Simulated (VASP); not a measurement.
# The (0 0 1) face of Na3Pd: relaxation and electronic structure

How does the (0 0 1) face of Na3Pd behave as a surface? The start is a computed cell from the Materials Project.

Program: VASP 6.6.1. Level of theory: PBE; plane waves and PAW (Na_pv, Pd). Results are calculated unless marked as measured.

## (1) The starting structure

The cell holds 14 atoms: 11 Na and 3 Pd. Its edges and angles: a = 4.751 Å, b = 4.751 Å, c = 27.607 Å, α = 90.0°, β = 90.0°, γ = 90.0°. It derives from Na3Pd. The (0 0 1) slab of Na3Pd, cut from the database cell. Vacuum lies along c.

## (2) Relaxing the slab

The free atoms relax, while those held by selective dynamics keep their cut positions.

Input file INCAR:

```
SYSTEM = Na11Pd3
PREC = Normal
ENCUT = 300
EDIFF = 1E-05
NELM = 120
ISMEAR = 0
SIGMA = 0.05
LREAL = Auto
ALGO = Fast
GGA = PE
NBANDS = 67
LASPH = .TRUE.
LORBIT = 11
LWAVE = .FALSE.
LCHARG = .FALSE.
KPAR = 2
NCORE = 2
IBRION = 2
NSW = 40
ISIF = 2
EDIFFG = -0.03
POTIM = 0.4
MAXMIX = 40
IDIPOL = 3
LDIPOL = .TRUE.
DIPOL = 0.5 0.5 0.5
```

Input file POSCAR:

```
Na11Pd3
1.0
    4.7506460000      0.0000000000      0.0000000000
    0.0000000000      4.7506460000      0.0000000000
    0.0000000000      0.0000000000     27.6068160000
Na Pd
11 3
Selective dynamics
Direct
    0.5000000000      0.0000000000      0.2716720400  F F F
    0.0000000000      0.5000000000      0.2716720400  F F F
    0.0000000000      0.0000000000      0.3477813600  F F F
    0.0000000000      0.5000000000      0.4238906800  F F F
    0.5000000000      0.0000000000      0.4238906800  F F F
    0.5000000000      0.5000000000      0.5000000000  T T T
    0.5000000000      0.0000000000      0.5761093200  T T T
    0.0000000000      0.5000000000      0.5761093200  T T T
    0.0000000000      0.0000000000      0.6522186400  T T T
    0.0000000000      0.5000000000      0.7283279600  T T T
    0.5000000000      0.0000000000      0.7283279600  T T T
    0.5000000000      0.5000000000      0.3477813600  F F F
    0.0000000000      0.0000000000      0.5000000000  T T T
    0.5000000000      0.5000000000      0.6522186400  T T T
```

Input file KPOINTS:

```
Automatic mesh
0
Gamma
4 4 1
0 0 0
```

The projector-augmented-wave data sets are Na_pv and Pd (PBE family, release 64).

Started as:

```
$ mpirun -np 4 vasp_std
```

The program printed:

```text
[banner, memory and clock lines left out]
running    4 mpi-ranks, on    1 nodes
 distrk:  each k-point on    2 cores,    2 groups
 distr:  one band on    2 cores,    1 groups

 POSCAR found type information on POSCAR NaPd
 POSCAR found :  2 types and      14 ions
 LDA part: xc-table for (Slater+PW92), standard interpolation
 POSCAR, INCAR and KPOINTS ok, starting setup
 FFT: planning ... GRIDC
 FFT: planning ... GRID_SOFT
 FFT: planning ... GRID
 WAVECAR not read
 entering main loop
       N       E                     dE             d eps       ncg     rms          rms(c)
DAV:   1     0.723707064325E+03    0.72371E+03   -0.43469E+04  1044   0.102E+03
DAV:   2     0.191984648974E+02   -0.70451E+03   -0.68215E+03   886   0.335E+02
DAV:   3    -0.315307910233E+02   -0.50729E+02   -0.49692E+02   920   0.109E+02
DAV:   4    -0.327232054262E+02   -0.11924E+01   -0.11895E+01   896   0.163E+01
DAV:   5    -0.327599404859E+02   -0.36735E-01   -0.36725E-01  1000   0.281E+00    0.447E+00
RMM:   6    -0.304636052548E+02    0.22963E+01   -0.44816E+00   842   0.492E+00    0.482E+00
RMM:   7    -0.300341790382E+02    0.42943E+00   -0.92981E-01   810   0.301E+00    0.234E+00
RMM:   8    -0.298188068098E+02    0.21537E+00   -0.57924E-01   859   0.222E+00    0.925E-01
RMM:   9    -0.298013956941E+02    0.17411E-01   -0.12739E-01   925   0.115E+00    0.379E-01
RMM:  10    -0.298003990302E+02    0.99666E-03   -0.21316E-02   930   0.466E-01    0.222E-01
RMM:  11    -0.298126200391E+02   -0.12221E-01   -0.91513E-03   911   0.298E-01    0.228E-01
RMM:  12    -0.297991342625E+02    0.13486E-01   -0.37527E-03   907   0.202E-01    0.904E-02
RMM:  13    -0.297985667938E+02    0.56747E-03   -0.18356E-03   962   0.135E-01    0.686E-02
RMM:  14    -0.297989786030E+02   -0.41181E-03   -0.13072E-03   882   0.819E-02    0.315E-02
RMM:  15    -0.297990144203E+02   -0.35817E-04   -0.28546E-04   771   0.473E-02    0.232E-02
RMM:  16    -0.297990206905E+02   -0.62701E-05   -0.18689E-04   702   0.355E-02    0.102E-02
RMM:  17    -0.297990321504E+02   -0.11460E-04   -0.52292E-05   661   0.203E-02    0.800E-03
RMM:  18    -0.297991008867E+02   -0.68736E-04   -0.26173E-05   532   0.131E-02    0.544E-03
RMM:  19    -0.297992373832E+02   -0.13650E-03   -0.35427E-05   519   0.118E-02    0.357E-03
RMM:  20    -0.297993256130E+02   -0.88230E-04   -0.11996E-05   496   0.879E-03    0.187E-03
RMM:  21    -0.297993751148E+02   -0.49502E-04   -0.50931E-06   408   0.667E-03    0.111E-03
RMM:  22    -0.297994061466E+02   -0.31032E-04   -0.36411E-06   294   0.562E-03    0.552E-04
RMM:  23    -0.297994131614E+02   -0.70148E-05   -0.20955E-06   255   0.528E-03
   1 F= -.29799413E+02 E0= -.29796145E+02  d E =-.297994E+02
 curvature:   0.00 expect dE= 0.000E+00 dE for cont linesearch  0.000E+00
 trial: gam= 0.00000 g(F)=  0.772E-03 g(S)=  0.000E+00 ort = 0.000E+00 (trialstep = 0.100E+01)
 search vector abs. value=  0.772E-03
 bond charge predicted
       N       E                     dE             d eps       ncg     rms          rms(c)
DAV:   1    -0.297999888683E+02   -0.58272E-03   -0.12592E-01   875   0.114E+00    0.171E-02
RMM:   2    -0.298001207936E+02   -0.13193E-03   -0.13930E-03   818   0.156E-01    0.642E-03
RMM:   3    -0.298001598910E+02   -0.39097E-04   -0.40952E-04   883   0.825E-02    0.943E-03
RMM:   4    -0.298001672547E+02   -0.73637E-05   -0.85109E-05   525   0.343E-02
   2 F= -.29800167E+02 E0= -.29796911E+02  d E =-.754093E-03
[... from here on, the cycles between the ionic steps are left out ...]
   3 F= -.29802192E+02 E0= -.29798980E+02  d E =-.277877E-02
   4 F= -.29804895E+02 E0= -.29801771E+02  d E =-.548220E-02
   5 F= -.29804207E+02 E0= -.29801310E+02  d E =-.479416E-02
   6 F= -.29805594E+02 E0= -.29802535E+02  d E =-.618050E-02
   7 F= -.29805488E+02 E0= -.29802494E+02  d E =-.607505E-02
   8 F= -.29805640E+02 E0= -.29802608E+02  d E =-.622647E-02
   9 F= -.29805581E+02 E0= -.29802570E+02  d E =-.616743E-02
  10 F= -.29805630E+02 E0= -.29802604E+02  d E =-.621634E-02
  11 F= -.29805612E+02 E0= -.29802592E+02  d E =-.619847E-02
 curvature:  -3.07 expect dE=-0.370E-03 dE for cont linesearch -0.608E-04
 ZBRENT: accuracy reached
 trial: gam= 0.00000 g(F)=  0.121E-03 g(S)=  0.000E+00 ort =-0.124E-03 (trialstep = 0.398E+01)
 search vector abs. value=  0.121E-03
 bond charge predicted
       N       E                     dE             d eps       ncg     rms          rms(c)
DAV:   1    -0.298055254133E+02    0.83521E-04   -0.28853E-01   872   0.144E+00    0.220E-02
RMM:   2    -0.298059183674E+02   -0.39295E-03   -0.36651E-03   799   0.232E-01    0.480E-02
RMM:   3    -0.298059385868E+02   -0.20219E-04   -0.87232E-04   818   0.118E-01    0.480E-02
RMM:   4    -0.298059779792E+02   -0.39392E-04   -0.23631E-04   769   0.589E-02    0.784E-02
RMM:   5    -0.298059508419E+02    0.27137E-04   -0.26555E-05   466   0.221E-02    0.659E-02
RMM:   6    -0.298059318697E+02    0.18972E-04   -0.63298E-05   566   0.232E-02    0.402E-02
RMM:   7    -0.298059341727E+02   -0.23030E-05   -0.25370E-04   783   0.452E-02    0.182E-02
RMM:   8    -0.298059324164E+02    0.17562E-05   -0.10495E-05   406   0.150E-02
  12 F= -.29805932E+02 E0= -.29802888E+02  d E =-.320789E-03
 trial-energy change:   -0.000321  1 .order   -0.000370   -0.000479   -0.000260
 step:   8.7074(harm=  8.7074)  dis= 0.00766  next Energy=   -29.806136 (dE=-0.525E-03)
 reached required accuracy - stopping structural energy minimisation
```

Wall time 2.4 min (4 MPI ranks of AMD EPYC 7R43, shared host); peak memory 0.69 GiB.

Lines that name or quote the potential files are left out of all logs, and their timing lines are given in words.

From OUTCAR (step 2):

```text
ion  position               nearest neighbor table
   1  0.500  0.000  0.272-
   2  0.000  0.500  0.272-
   3  0.000  0.000  0.348-
   4  0.000  0.500  0.424-
   5  0.500  0.000  0.424-
   6  0.500  0.500  0.500-
   7  0.500  0.000  0.576-
   8  0.000  0.500  0.576-
   9  0.000  0.000  0.652-
  10  0.000  0.500  0.728-
  11  0.500  0.000  0.728-
  12  0.500  0.500  0.348-
  13  0.000  0.000  0.500-
  14  0.500  0.500  0.652-

  LATTYP: Found a simple tetragonal cell.
 ALAT       =     4.7506460000
 C/A-ratio  =     5.8111709439

 Subroutine GETGRP returns: Found 16 space group operations
 (whereof 16 operations were pure point group operations)

The static configuration has the point symmetry D_4h.

 Found      6 irreducible k-points:

   k-points           NKPTS =      6   k-points in BZ     NKDIM =      6   number of bands    NBANDS=     67

   dimension x,y,z NGX =    20 NGY =   20 NGZ =  120
   dimension x,y,z NGXF=    40 NGYF=   40 NGZF=  240

   ENCUT  =  300.0 eV  22.05 Ry    4.70 a.u.   6.71  6.71 38.99*2*pi/ulx,y,z

   NELECT =     107.0000    total number of electrons

 k-points in reciprocal lattice and weights: Automatic mesh
   0.00000000  0.00000000  0.00000000       0.062
   0.25000000  0.00000000  0.00000000       0.250
   0.50000000  0.00000000  0.00000000       0.125
   0.25000000  0.25000000  0.00000000       0.250
   0.50000000  0.25000000  0.00000000       0.250
   0.50000000  0.50000000  0.00000000       0.062

 dipolmoment           0.000000      0.000000      0.000381 electrons x Angstroem

 average (electrostatic) potential at core
       1 -50.6709       2 -50.6709       3 -50.5380       4 -50.1097       5 -50.1097
       6 -50.4426       7 -50.1307       8 -50.1307       9 -50.5103      10 -50.6349
      11 -50.6349      12 -79.5497      13 -79.4411      14 -79.5211

 E-fermi :   0.0575

 k-point     1 :       0.0000    0.0000    0.0000
  band No.  band energies     occupation
    ...
     49      -1.6445      2.00000
     50      -1.6445      2.00000
     51      -1.6416      2.00000
     52      -1.5598      2.00000
     53      -0.7964      2.00000
     54       0.2375      0.00000
     55       1.2077      0.00000
     56       2.1226      0.00000
     57       2.3831      0.00000
     58       2.3831      0.00000
    ...

 k-point     2 :       0.2500    0.0000    0.0000
  band No.  band energies     occupation
    ...
     49      -1.6619      2.00000
     50      -1.6374      2.00000
     51      -1.6101      2.00000
     52      -1.1276      2.00000
     53      -0.5950      2.00000
     54       0.2191      0.00000
     55       0.3555      0.00000
     56       0.8734      0.00000
     57       0.9666      0.00000
     58       1.7130      0.00000
    ...

 k-point     3 :       0.5000    0.0000    0.0000
  band No.  band energies     occupation
    ...
     51      -1.3766      2.00000
     52      -1.3659      2.00000
     53      -1.0709      2.00000
     54      -0.9513      2.00000
     55       0.0384      1.41224
     56       0.2021      0.00004
     57       0.7232      0.00000
     58       0.8494      0.00000
     59       1.7151      0.00000
     60       2.0339      0.00000
    ...

  Total       -0.1372621     -0.1372621     -0.4883709      0.0000000      0.0000000      0.0000000
  in kB       -0.3529714     -0.3529714     -1.2558526      0.0000000      0.0000000      0.0000000
  external PRESSURE =      -0.6539318 kB  Pullay stress =       0.0000000 kB

  energy-cutoff  :      300.00
  volume of cell :      623.05
      direct lattice vectors                 reciprocal lattice vectors
     4.750646000  0.000000000  0.000000000     0.210497688  0.000000000  0.000000000
     0.000000000  4.750646000  0.000000000     0.000000000  0.210497688  0.000000000
     0.000000000  0.000000000 27.606816000     0.000000000  0.000000000  0.036222939

 POSITION                                       TOTAL-FORCE (eV/Angst)
 -----------------------------------------------------------------------------------
      2.37532      0.00000      7.50000        -0.000000      0.000000     -0.023049
      0.00000      2.37532      7.50000         0.000000     -0.000000     -0.023049
      0.00000      0.00000      9.60114         0.000000      0.000000      0.101412
      0.00000      2.37532     11.70227        -0.000000      0.000000      0.042785
      2.37532      0.00000     11.70227        -0.000000      0.000000      0.042785
      2.37532      2.37532     13.79748        -0.000000      0.000000     -0.025223
      2.37532      0.00000     15.87218        -0.000000      0.000000     -0.007906
      0.00000      2.37532     15.87218         0.000000      0.000000     -0.007906
      0.00000      0.00000     17.94711         0.000000      0.000000     -0.000306
      0.00000      2.37532     20.11565        -0.000000      0.000000     -0.012586
      2.37532      0.00000     20.11565        -0.000000      0.000000     -0.012586
      2.37532      2.37532      9.60114        -0.000000      0.000000     -0.059088
      0.00000      0.00000     13.80227        -0.000000     -0.000000     -0.011093
      2.37532      2.37532     18.04145        -0.000000      0.000000     -0.004189
 -----------------------------------------------------------------------------------
    total drift:                               -0.000000     -0.000000      0.028477

  FREE ENERGIE OF THE ION-ELECTRON SYSTEM (eV)
  ---------------------------------------------------
  free  energy   TOTEN  =       -29.8059324164 eV

  energy  without entropy=      -29.7998428150  energy(sigma->0) =      -29.80288762

 reached required accuracy - stopping structural energy minimisation

 vacuum level on the upper side and lower side of the slab         2.554         2.547

 total charge
# of ion       s       p       d       tot
------------------------------------------
    1        0.111   5.965   0.000   6.076
    2        0.111   5.965   0.000   6.076
    3        0.100   5.976   0.000   6.076
    4        0.105   5.978   0.000   6.083
    5        0.105   5.978   0.000   6.083
    6        0.099   5.975   0.000   6.075
    7        0.105   5.978   0.000   6.083
    8        0.105   5.978   0.000   6.083
    9        0.099   5.975   0.000   6.074
   10        0.110   5.965   0.000   6.076
   11        0.110   5.965   0.000   6.076
   12        0.463   0.111   8.648   9.223
   13        0.498   0.095   8.655   9.248
   14        0.459   0.110   8.648   9.218
--------------------------------------------------
tot          2.581  66.017  25.951  94.550

[... 3 further parts left out ...]
```

CONTCAR:

```
Na11Pd3
   1.00000000000000
     4.7506459999999997    0.0000000000000000    0.0000000000000000
     0.0000000000000000    4.7506459999999997    0.0000000000000000
     0.0000000000000000    0.0000000000000000   27.6068159999999985
  Na              Pd
    11     3
Selective dynamics
Direct
     0.5000000000000000    0.0000000000000000    0.2716720399999986   F   F   F
     0.0000000000000000    0.5000000000000000    0.2716720399999986   F   F   F
     0.0000000000000000    0.0000000000000000    0.3477813599999990   F   F   F
     0.0000000000000000    0.5000000000000000    0.4238906799999995   F   F   F
     0.5000000000000000    0.0000000000000000    0.4238906799999995   F   F   F
     0.5000000000000000    0.5000000000000000    0.4997853558329475   T   T   T
     0.5000000000000000    0.0000000000000000    0.5749369475376963   T   T   T
     0.0000000000000000    0.5000000000000000    0.5749369475376963   T   T   T
     0.0000000000000000    0.0000000000000000    0.6500971169772348   T   T   T
     0.0000000000000000    0.5000000000000000    0.7286479122623206   T   T   T
     0.5000000000000000    0.0000000000000000    0.7286479122623206   T   T   T
     0.5000000000000000    0.5000000000000000    0.3477813599999990   F   F   F
     0.0000000000000000    0.0000000000000000    0.4999589249542623   T   T   T
     0.5000000000000000    0.5000000000000000    0.6535142235405635   T   T   T
```

This run has no spin polarisation. Its electron count is odd, so without a moment it is a metal by construction. The run keeps the 8 symmetry operations of its start, so it cannot find a distortion of lower symmetry.

The steps of the relaxation:

| step | energy less that of the first step (eV) | largest force (eV/Å) |
| --- | --- | --- |
| 1 | 0.0000 | 0.1012 |
| 2 | -0.0008 | 0.0894 |
| 3 | -0.0028 | 0.0747 |
| 4 | -0.0055 | 0.0343 |
| 5 | -0.0048 | 0.0799 |
| 6 | -0.0062 | 0.0343 |
| 7 | -0.0061 | 0.0423 |
| 8 | -0.0062 | 0.0375 |
| 9 | -0.0062 | 0.0399 |
| 10 | -0.0062 | 0.0374 |
| 11 | -0.0062 | 0.0386 |
| 12 | -0.0065 | 0.0252 |

The atoms that moved most (Å):

```
atom     dx     dy      dz  length
 Na9  0.000  0.000  -0.059   0.059
Pd14  0.000  0.000   0.036   0.036
 Na7  0.000  0.000  -0.032   0.032
 Na8  0.000  0.000  -0.032   0.032
Na10  0.000  0.000   0.009   0.009
Na11  0.000  0.000   0.009   0.009
 Na6  0.000  0.000  -0.006   0.006
```

The relaxed structure:

```cif
data_structure
_symmetry_space_group_name_H-M 'P 1'
_symmetry_Int_Tables_number 1
_cell_length_a 4.7506
_cell_length_b 4.7506
_cell_length_c 27.6068
_cell_angle_alpha 90.000
_cell_angle_beta 90.000
_cell_angle_gamma 90.000
_cell_volume 623.05
loop_
_atom_site_label
_atom_site_type_symbol
_atom_site_fract_x
_atom_site_fract_y
_atom_site_fract_z
_atom_site_occupancy
Na1 Na 0.50000 0.00000 0.27167 1
Na2 Na 0.00000 0.50000 0.27167 1
Na3 Na 0.00000 0.00000 0.34778 1
Na4 Na 0.00000 0.50000 0.42389 1
Na5 Na 0.50000 0.00000 0.42389 1
Na6 Na 0.50000 0.50000 0.49979 1
Na7 Na 0.50000 0.00000 0.57494 1
Na8 Na 0.00000 0.50000 0.57494 1
Na9 Na 0.00000 0.00000 0.65010 1
Na10 Na 0.00000 0.50000 0.72865 1
Na11 Na 0.50000 0.00000 0.72865 1
Pd12 Pd 0.50000 0.50000 0.34778 1
Pd13 Pd 0.00000 0.00000 0.49996 1
Pd14 Pd 0.50000 0.50000 0.65351 1
```

Numbers from this step:

```yaml
electronic_cycles: 80
electrons: 107
free_energy_toten: -29.81 eV
energy_at_zero_smearing: -29.80 eV
fermi_energy: 0.0575 eV
labelled_metallic_from_the_levels_on_this_mesh: yes
dipole_moment: 0, 0, 3.81e-4 e·Å
```

The run ended after 12 ionic steps, 0.007 eV below its first step, once the forces on the free atoms met EDIFFG = -0.03.

Only the dipole across the slab is computed (IDIPOL = 3); zeros along the plane are no results.

[end of part 1 of 4]

[Lines on the potential files, build, host, timing and source positions are cut from VASP's logs without a mark.]

[Logs are printed without paths, hosts, clocks, repeated set-up lines and the standing remarks that a program may print on its own settings, such as how far it seeks lower states.]

[Hosts, paths, dates, database ids (printed as entryN), source tags and the programs' standing remarks are cut or masked in the printed files.]

[In band tables of VASP the shares of atoms and orbitals are scaled to a sum of 1 inside the atoms' spheres.]

[Runs that stopped without an error message from VASP are left out.]
